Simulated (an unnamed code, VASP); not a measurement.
## Cross-check of Al26N27 (V_Al) between VASP and the unnamed code

Aim: how closely do two programs agree when they are given the same cell, functional and k mesh? The cell is taken from a series of runs on this material, whose earlier steps may have relaxed, scaled, displaced or heated it; both programs get it as it stands.

Method: plane waves, with VASP 6.6.1 beside it; r2SCAN, in the unnamed code.

### 1. Set-up

The cell holds 53 atoms: 26 Al and 27 N. Cell: a = 9.408 Å, b = 9.408 Å, c = 9.408 Å, α = 60.0°, β = 60.0°, γ = 60.0°. It derives from AlN (AlN (F-43m)). Nearest the centre at fractional (0.333, 0.667, 0.667): N35 at 2.16 Å, N41 at 2.16 Å, N44 at 2.17 Å, N43 at 2.21 Å, Al13 at 3.12 Å, Al16 at 3.12 Å, Al7 at 3.12 Å, Al26 at 3.12 Å.

Structure file:

```
Al N
1.0
     0.00000    6.65250    6.65250
     6.65250    0.00000    6.65250
     6.65250    6.65250    0.00000
Al N
26 27
Direct
  0.00039 0.00031 0.99932
  0.00055 0.00031 0.33335
  0.00178 0.00078 0.66599
  0.00069 0.33487 0.99901
  0.00011 0.33429 0.33296
  0.99985 0.33454 0.66690
  0.00208 0.66743 0.99891
  0.99910 0.66759 0.33376
  0.00041 0.66813 0.66655
  0.33455 0.00053 0.99822
  0.33311 0.00059 0.33308
  0.33373 0.99803 0.66801
  0.33330 0.33576 0.99886
  0.33320 0.33344 0.33350
  0.33369 0.33434 0.66627
  0.33312 0.66761 0.99796
  0.33284 0.66692 0.33216
  0.66683 0.00078 0.99876
  0.66574 0.00003 0.33375
  0.66629 0.00018 0.66719
  0.66595 0.33468 0.99929
  0.66610 0.33466 0.33332
  0.66667 0.33553 0.66599
  0.66657 0.66867 0.99816
  0.66662 0.66718 0.33310
  0.66341 0.66851 0.66829
  0.08362 0.08454 0.08314
  0.08359 0.08516 0.41613
  0.08305 0.08579 0.74986
  0.08362 0.41771 0.08388
  0.08328 0.41767 0.41696
  0.08368 0.41798 0.74956
  0.08263 0.75070 0.08506
  0.08318 0.75076 0.41629
  0.05255 0.76226 0.76049
  0.41700 0.08501 0.08233
  0.41621 0.08426 0.41676
  0.41669 0.08503 0.74899
  0.41633 0.41698 0.08469
  0.41652 0.41723 0.41613
  0.42822 0.38499 0.76052
  0.41690 0.75091 0.08234
  0.42835 0.76233 0.37862
  0.42582 0.76102 0.76254
  0.75004 0.08433 0.08341
  0.75025 0.08442 0.41623
  0.75102 0.08473 0.74913
  0.75034 0.41773 0.08315
  0.75097 0.41767 0.41615
  0.75096 0.41762 0.74986
  0.75125 0.75099 0.08223
  0.74988 0.75053 0.41694
  0.75132 0.75067 0.74895
```

### 2. The unnamed code: single point, r2SCAN

The unnamed code runs on its PAW soft_1 files.

A single point takes one fixed geometry, so differences don't come from the geometry; what else differs is listed under the comparison.

input.yaml

```yaml
crystal:
  checkpoint: "../qm1.relax_smeared.run"
  host: checkpoint
basis:
  ecutwfc: 500
  xc_grid: 2
hamiltonian:
  xc: r2scan
  pseudopotentials: { kind: paw, paw: { folder: soft_1 } }
kpoints:
  mp_grid: { grid: [2, 2, 2], shift: [0.5, 0.5, 0.5] }
scf:
  occupations: { method: fermi_dirac, width: 0.01 }
  max_iter: 80
output:
  forces: true
  eigenvalues: true
  charged_corrections: { defect_position: [0.333333, 0.666667, 0.666667] }
checkpoint:
  read: "../qm1.relax_smeared.run"
  write: "../qm1.point_neutral.run"
  compress: false
  write_wavefunctions: false
  write_every: 100000
magnetization:
  spin_polarized: true
  initial_magnetization: 1
  spin_locking: { lock_magnetization: hard }
```

Command:

```bash
dft run input.yaml --threads 8 --pin off --max-ram 15073MiB --backend cpu --events-out ev --progress --plain --runs-dir out
```

Numbers of over 12 decimals in the logs are rounded to 6 here.

The log of the run:

```text
Warning: This run holds its total moment fixed (magnetization.spin_locking.lock_magnetization: hard) and mixes its density by anderson or broyden (scf.mixing.algorithm, typed or taken by auto). Slabs with a fixed moment have converged under broyden above another state at the same moment, at the default mixing steps and at smaller ones, and under scf.lower_state_search: standard, light or off a state that such a mixer [...]
checkpoint.read: neither the saved density nor the saved orbitals are used: the state is of another total charge, and does not settle where this run's electrons and spins go. The run starts from its atoms. Which states do: the manual's quickstart, A charge series.
crystal.checkpoint: the structure is that of <dir>, a `relax` run, at its step 12: its result, under r2scan at a charge of -1 e; 53 atoms read, 0 with a starting moment; this deck's charge is 0 e; no density is read with it (checkpoint.read); crystal.structure_sha256 for this input is
Engine: dft, x86_64-unknown-linux-gnu
Pseudopotentials: kind: paw
Pseudopotential: Al, paw, valence charge 3, recommended cutoff 500 eV (meta_gga), soft_1/Al.paw
Pseudopotential: N, paw, valence charge 5, recommended cutoff 500 eV (meta_gga), soft_1/N.paw
Functional definition: r2SCAN
  parameter k0 = 0.174
  parameter k1 = 0.065
  parameter a1 = 4.9479
  exchange = r2scan_x(k0 = k0, k1 = k1, a1 = a1)
  correlation = r2scan_c
Crystal: 53 atoms, lattice volume = 588.824 Å³
Basis set: ecut = 500 eV, 15065 PW (Γ), exchange–correlation on 144×144×144 points (8 copies of the dense FFT grid, shifted against one another)
Bands: 160, of which v1, the nominal top of the filled ones, is band 107 counted from 1 (106 counted from 0)
Symmetry: 1 space group operations
Space group: P1 (ITA 1), of the structure as read, at distance tolerance 8.4e-5 Å
Magnetic group: BNS 1.1 (UNI 1), of the structure as read, at distance tolerance 8.4e-5 Å
k-points: 4 of 8 (time reversal used)
Non-local potential: Al, projectors of the file, l = 0: 2, l = 1: 2, l = 2: 1
Non-local potential: N, projectors of the file, l = 0: 2, l = 1: 2, l = 2: 1
PAW form: soft (Blöchl's): semilocal exchange-correlation on the pseudo side does not see the compensation charge
PAW frozen core: Al, regenerated for the run's functional (the file was generated under x = pbe(κ = 0.804, μ = 0.219515), c = pbe(β = 0.066725))
PAW frozen core: N, regenerated for the run's functional (the file was generated under x = pbe(κ = 0.804, μ = 0.219515), c = pbe(β = 0.066725))
PAW one-centre angular grid: Al, 302 points (default); XC on 160 Gauss nodes
PAW one-centre angular grid: N, 302 points (default); XC on 160 Gauss nodes
Initial density: superposition of atomic densities (chi_scale 0.1, normalization cell, long waves kept (reshape's long-wave potential 0.07 eV rms))
Starting moments: Σ|m| = 1 μB on 53 of 53 sites
Initial wavefunctions: pseudopotential atomic-orbital guess
Functional: x = r2scan, c = r2scan; τ floored in thin density (d = 2e-4 eV/Å³)
SCF iter   1: F=—  HF=-24541.129564 eV  |F-HF|=—  |Δ(HF+E_count)|=         —  Δρ=6.30e-2 (↑6.29e-2 ↓6.30e-2)  dr2=1.16e2  dr2_τ=3.20e0  dr2_m=1.55e-1  M=1.000 μB ∫|m|=1.011 μB  β_m=1.20  ethr=3.10e-3  ⟨swp⟩=6.0  Hψ=5572  notcnv=0  defer=174
preconditioner: auto → Resta (q_TF=auto, 2.303 Å⁻¹)  ε∞=3.3  [insulator: Δε(μ)=0.111 eV  Ē_g=14.723 eV  σ=0.010 eV  W_gap=0.55  n_scr=112 (ndim 8)  ℏωp=22.3 eV  f_vac=0.000  D(μ)=17.41/eV (n_scr^D=112)  ε∞_Penn≈3.3]
spin=Collinear: Resta preconditioning applied to the charge; magnetization (m = ρ↑ − ρ↓) channel mixes plain (no charge-response kernel on spin).
SCF iter   2: F=—  HF=-24519.075128 eV  |F-HF|=—  |Δ(HF+E_count)|=    2.21e1  Δρ=3.61e-2 (↑3.61e-2 ↓3.39e-2)  dr2=3.71e1  dr2_τ=3.65e-1  dr2_m=5.56e-2  M=1.000 μB ∫|m|=1.149 μB  β_m=1.20  ethr=3.10e-3  ⟨swp⟩=3.0  Hψ=2401  notcnv=0  defer=384  κ⁻¹=1.0e0(r=1)
SCF iter   3: F=—  HF=-24517.300033 eV  |F-HF|=—  |Δ(HF+E_count)|=    1.78e0  Δρ=2.42e-2 (↑2.42e-2 ↓2.37e-2)  dr2=1.53e1  dr2_τ=4.25e-1  dr2_m=1.71e-2  M=1.000 μB ∫|m|=1.150 μB  β_m=1.20  ethr=3.10e-3  ⟨swp⟩=3.1  Hψ=2010  notcnv=0  defer=378  κ⁻¹=8.2e-1(r=2)
SCF iter   4: F=—  HF=-24516.688090 eV  |F-HF|=—  |Δ(HF+E_count)|=   6.12e-1  Δρ=1.77e-2 (↑1.77e-2 ↓1.75e-2)  dr2=6.37e0  dr2_τ=6.51e-2  dr2_m=1.06e-1  M=1.000 μB ∫|m|=1.581 μB  β_m=1.20  ethr=3.10e-3  ⟨swp⟩=2.5  Hψ=1932  notcnv=0  defer=381  κ⁻¹=3.6e-2(r=3)
[...]
atom   3  Al     0.04756602    -0.18030622     0.03954720
  atom   4  N     -0.19696264     0.20306492    -0.14521805
  atom   5  Al     0.52647329    -0.40782599     0.57005496
  atom   6  N     -0.25487419     0.09671627    -0.11130960
  atom   7  Al     0.03994632     0.03891233    -0.12887482
  atom   8  N     -0.13550013    -0.13308588     0.13672056
  atom   9  Al     0.09753503     0.09821261     0.14080026
  atom  10  N     -0.03182892    -0.03251139    -0.03352775
  atom  11  Al    -0.03259788    -0.03535538     0.08960393
  atom  12  N      0.05576035     0.04864699     0.16214426
  atom  13  Al     0.47400884     0.59261631    -0.42654908
  atom  14  N     -0.23280778    -0.11781769     0.09308289
  atom  15  Al    -0.07845688     0.08903314    -0.04197544
  atom  16  N      0.08702557     0.22288050     0.10560127
  atom  17  Al    -0.63854108    -0.26430763    -0.33337351
  atom  18  N     -0.21180628    -0.01354861    -0.00749182
  atom  19  Al     0.22161281    -0.08378255    -0.08523224
  atom  20  N     -0.16717686     0.10011151    -0.19656007
  atom  21  Al     0.92281119    -0.62373996     0.72559179
  atom  22  N     -0.16194285     0.09151904    -0.27923672
  atom  23  Al     0.38901902    -0.64053310     0.36844825
  atom  24  N      0.00351387     0.17642946     0.02420619
  atom  25  Al     0.60921679     0.47548676    -0.41785498
  atom  26  N     -0.11604793    -0.22852185     0.08924019
[...]
atom  46  Al    -0.40075067     0.52916358     0.58139500
  atom  47  N      0.09320400    -0.24911538    -0.10645507
  atom  48  Al    -0.07587242     0.23072278    -0.09214854
  atom  49  N      0.10608024    -0.16624740    -0.20539561
  atom  50  Al    -0.62188837     0.91596699     0.72593319
  atom  51  N      0.09362787    -0.15972590    -0.27778856
  atom  52  Al    -0.65567554     0.35682603     0.32764159
  atom  53  N      0.20235002    -0.00756096     0.01240977
  max |Σ_I F_I| component: 1.17e-2 eV/Å
--- Band table (eV; the first three rows and the last of 8) ---
  k-point 0 ↑: bands = [... 103 lower, 5.6746, 5.7687, 5.8141, 5.8544, 7.2614, 10.9376, 11.0567, 11.1500, ... 49 higher]
  k-point 1 ↑: bands = [... 103 lower, 5.6336, 5.6446, 5.8001, 5.8292, 7.0727, 10.4360, 11.3019, 11.3911, ... 49 higher]
  k-point 2 ↑: bands = [... 103 lower, 5.5992, 5.6443, 5.7615, 5.8902, 7.1963, 10.4333, 11.2863, 11.3868, ... 49 higher]
  k-point 3 ↓: bands = [... 103 lower, 5.6690, 5.7891, 6.5262, 7.0585, 7.3948, 10.4407, 11.3187, 11.3842, ... 49 higher]
```

Elapsed: 66 s, on 8 threads of AMD EPYC 7R43 (Zen 3), shared host; peak memory 4.6 GiB.

Reading the cycles: dr2 is the Hartree energy of the density residual (eV), the measure of convergence; HF is the Harris–Foulkes estimate of the energy, which meets the free energy F at convergence.

### 3. VASP: single point, r2SCAN

The same cell, functional, mesh and smearing now go to VASP, with its own data sets.

Lines of VASP's logs that name or quote its potential files are left out.

INCAR

```
SYSTEM = Al26N27
PREC = Accurate
ENCUT = 580
EDIFF = 1E-06
NELM = 200
ISMEAR = -1
SIGMA = 0.01
LREAL = Auto
ALGO = Normal
METAGGA = R2SCAN
LASPH = .TRUE.
NBANDS = 144
ISPIN = 2
MAGMOM = 0 -0 -0 0 -0 -0 -0 -0 -0 -0 0 -0 -0 -0 -0 -0 0 -0 -0 -0 0 -0 -0 -0 0 -0 0 -0 0 0 -0 0 -0 -0 0.43 -0.01 -0 0.06 -0 -0 0.44 -0.03 -0.53 0.31 -0 -0 0.06 0 -0 0 -0.01 -0 0.06
LORBIT = 11
LWAVE = .FALSE.
LCHARG = .FALSE.
ISIF = 2
ISYM = 0
NUPDOWN = 1
GGA_COMPAT = .FALSE.
LMIXTAU = .TRUE.
KPAR = 4
```

POSCAR

```
Al26N27
1.0
    0.0000000000      6.6525027110      6.6525027110
    6.6525027110      0.0000000000      6.6525027110
    6.6525027110      6.6525027110      0.0000000000
Al N
26 27
Direct
    0.0003923282      0.0003141426      0.9993249395
    0.0005467257      0.0003061490      0.3333459118
    0.0017759158      0.0007834114      0.6659947232
    0.0006914297      0.3348724175      0.9990089989
    0.0001084113      0.3342922667      0.3329632407
    0.9998539239      0.3345375177      0.6669011083
    0.0020763640      0.6674283875      0.9989063533
    0.9990986470      0.6675944397      0.3337560135
    0.0004102649      0.6681262685      0.6665484425
    0.3345548783      0.0005305685      0.9982236367
    0.3331128939      0.0005895248      0.3330810099
    0.3337256910      0.9980294228      0.6680109738
    0.3333024682      0.3357602103      0.9988619152
    0.3331975844      0.3334436554      0.3334973061
    0.3336922395      0.3343413734      0.6662662146
    0.3331186441      0.6676124924      0.9979571343
    0.3328405467      0.6669239330      0.3321584466
    0.6668292443      0.0007808752      0.9987563994
    0.6657422145      0.0000285908      0.3337480335
    0.6662941114      0.0001848625      0.6671851975
    0.6659506221      0.3346752338      0.9992929666
    0.6661023410      0.3346574068      0.3333236813
    0.6666656954      0.3355253956      0.6659918506
    0.6665727556      0.6686679580      0.9981626962
    0.6666188021      0.6671841524      0.3330971213
    0.6634061995      0.6685102282      0.6682887236
    0.0836238552      0.0845423796      0.0831420422
    0.0835878825      0.0851564753      0.4161273007
    0.0830477957      0.0857855676      0.7498596589
    0.0836184251      0.4177116737      0.0838799347
    0.0832755560      0.4176704302      0.4169559513
    0.0836844146      0.4179757556      0.7495582502
    0.0826266030      0.7507022627      0.0850561969
    0.0831786980      0.7507572069      0.4162921136
    0.0525544172      0.7622602889      0.7604875899
    0.4169997938      0.0850130623      0.0823293273
    0.4162053129      0.0842556592      0.4167570532
    0.4166926959      0.0850323131      0.7489932506
    0.4163261240      0.4169845180      0.0846943519
    0.4165159877      0.4172324129      0.4161290827
    0.4282169521      0.3849908535      0.7605171882
    0.4169000084      0.7509073092      0.0823424366
    0.4283492522      0.7623318144      0.3786233310
    0.4258170416      0.7610225549      0.7625445515
    0.7500414118      0.0843315705      0.0834126731
    0.7502547187      0.0844152398      0.4162311796
    0.7510242580      0.0847288290      0.7491253171
    0.7503419444      0.4177295113      0.0831470123
    0.7509654689      0.4176676539      0.4161462829
    0.7509637894      0.4176233641      0.7498568172
    0.7512547523      0.7509880496      0.0822279959
    0.7498817437      0.7505313172      0.4169378799
    0.7513214012      0.7506687822      0.7489502042
```

KPOINTS

```
Points of the shifted mesh
8
Reciprocal
 0.2500000000  0.2500000000  0.2500000000 1
 0.2500000000  0.2500000000  0.7500000000 1
 0.2500000000  0.7500000000  0.2500000000 1
 0.2500000000  0.7500000000  0.7500000000 1
 0.7500000000  0.2500000000  0.2500000000 1
 0.7500000000  0.2500000000  0.7500000000 1
 0.7500000000  0.7500000000  0.2500000000 1
 0.7500000000  0.7500000000  0.7500000000 1
```

Potentials, in the order of the species: Al and N (PBE family, release 64).

Command:

```bash
mpirun -np 8 vasp_std
```

The log of the run:

```text
[banner, memory and clock lines left out]
running    8 mpi-ranks, on    1 nodes
[...]
|                                                                             |
|           W    W    AA    RRRRR   N    N  II  N    N   GGGG   !!!           |
|           W    W   A  A   R    R  NN   N  II  NN   N  G    G  !!!           |
|           W    W  A    A  R    R  N N  N  II  N N  N  G       !!!           |
|           W WW W  AAAAAA  RRRRR   N  N N  II  N  N N  G  GGG   !            |
|           WW  WW  A    A  R   R   N   NN  II  N   NN  G    G                |
|           W    W  A    A  R    R  N    N  II  N    N   GGGG   !!!           |
|                                                                             |
|     For optimal performance we recommend to set                             |
|       NCORE = 2 up to number-of-cores-per-socket                            |
|     NCORE specifies how many cores store one orbital (NPAR=cpu/NCORE).      |
|     This setting can greatly improve the performance of VASP for DFT.       |
[...]
|                                                                             |
|     You enforced a specific xc type in the INCAR file but a different       |
|     [... a line on the potential file left out ...]
|     I HOPE YOU KNOW WHAT YOU ARE DOING!                                     |
|                                                                             |

 LDA part: xc-table for (None), standard interpolation
 POSCAR, INCAR and KPOINTS ok, starting setup
[...]
entering main loop
       N       E                     dE             d eps       ncg     rms          rms(c)
DAV:   1     0.858657941471E+03    0.85866E+03   -0.10777E+05  4608   0.149E+03
DAV:   2    -0.500353570235E+03   -0.13590E+04   -0.13041E+04  5768   0.296E+02
DAV:   3    -0.610622610651E+03   -0.11027E+03   -0.10893E+03  5472   0.906E+01
DAV:   4    -0.612550715729E+03   -0.19281E+01   -0.19217E+01  5416   0.127E+01
[...]
DAV:  21    -0.500952589455E+03    0.24384E-05   -0.49091E-06  4712   0.891E-03    0.368E-03
DAV:  22    -0.500952592805E+03   -0.33498E-05   -0.30730E-06  3440   0.707E-03    0.201E-03
DAV:  23    -0.500952592896E+03   -0.90800E-07   -0.61950E-07  2712   0.288E-03
   1 F= -.50095259E+03 E0= -.50095259E+03  d E =-.325622E-11  mag=     1.0000
```

OUTCAR, selected parts (step 3):

```text
  FREE ENERGIE OF THE ION-ELECTRON SYSTEM (eV)
  ---------------------------------------------------
  free  energy   TOTEN  =      -500.9525928961 eV

  energy  without entropy=     -500.9525928960  energy(sigma->0) =     -500.95259290

 magnetization (x)
# of ion       s       p       d       tot
------------------------------------------
    1       -0.000   0.000   0.000   0.000
    2        0.000  -0.000   0.000  -0.000
    3       -0.002  -0.003   0.000  -0.006
    4       -0.000   0.000   0.000  -0.000
    5       -0.000  -0.000   0.000  -0.000
    6       -0.000  -0.000   0.000  -0.000
    7       -0.003  -0.006   0.000  -0.009
    8       -0.000  -0.000   0.000  -0.000
    9       -0.003  -0.003   0.000  -0.006
   10       -0.000  -0.000   0.000  -0.000
   11        0.004   0.007   0.000   0.010
   12       -0.002  -0.002   0.000  -0.004
   13       -0.003  -0.006   0.000  -0.009
[...]
--------------------------------------------------
tot          0.020   0.696   0.000   0.716
```

The gap is read on the k-mesh alone, so it is an upper bound where the band edges lie off the mesh. The PAW data sets were made with PBE, which is usual practice but a small mismatch for other functionals.

### 4. Comparison

Known differences besides the potentials themselves: VASP starts from the moments at which the unnamed code ended; VASP keeps PBE cores, the unnamed code makes them for the functional; the cutoff is 500 eV in the unnamed code and 580 eV in VASP (PREC = Accurate, projectors in real space); site moments are counted in spheres of each program's own size. Total energies have different zeros and are not compared.

Both answers:

```
                             quantity  unnamed  VASP  difference
total moment, fixed by the input (μB)    1.00   1.00        0.00
                   moment on N43 (μB)   -0.54  -0.53       -0.01
                   moment on N41 (μB)    0.44   0.43       +0.01
                   moment on N35 (μB)    0.43   0.43       +0.01
                   moment on N44 (μB)    0.31   0.30       +0.01
                   moment on N38 (μB)    0.06   0.06       +0.01
                   moment on N47 (μB)    0.06   0.06        0.00
                   moment on N53 (μB)    0.06   0.06        0.00
```

Forces on 9 of the 53 atoms, those with the largest forces and the largest differences (eV/Å; atoms numbered as in POSCAR):

```
atom         unnamed x, y, z            VASP x, y, z
 Al3    0.526, -0.408, 0.570    0.548, -0.417, 0.581
 Al9  -0.639, -0.264, -0.333  -0.644, -0.279, -0.352
Al11    0.923, -0.624, 0.726    0.926, -0.631, 0.740
Al13    0.609, 0.475, -0.418    0.623, 0.491, -0.425
Al15  -0.298, -0.641, -0.368  -0.312, -0.647, -0.388
Al16    0.457, 0.468, -0.615    0.460, 0.463, -0.597
Al17  -0.643, -0.643, -0.946  -0.653, -0.663, -0.943
Al23    -0.401, 0.529, 0.581    -0.407, 0.549, 0.594
Al25    -0.622, 0.916, 0.726    -0.627, 0.918, 0.746
```

The forces differ by 7.0 meV/Å r.m.s., which is 2.3 % of the r.m.s. force of 0.300 eV/Å (both taken over all components).

### 5. Results

* r.m.s. force difference (single point, r2SCAN): 2.3 % of the r.m.s. force

In words: The r.m.s. force difference is 2.3 % of the r.m.s. force (single point, r2SCAN), within the 3 % picked in this series as the mark of a large difference. How closely two codes agree says nothing of how well the functional describes the real material.

[Lines on the potential files, build, host, timing and source positions are cut from VASP's logs without a mark.]

[Logs are printed without paths, hosts, clocks, repeated set-up lines and the standing remarks that a program may print on its own settings, such as how far it seeks lower states.]

[Hosts, paths, dates, database ids (printed as entryN), source tags and the programs' standing remarks are cut or masked in the printed files.]

[VASP runs that did not converge can be left out without a line of their own.]
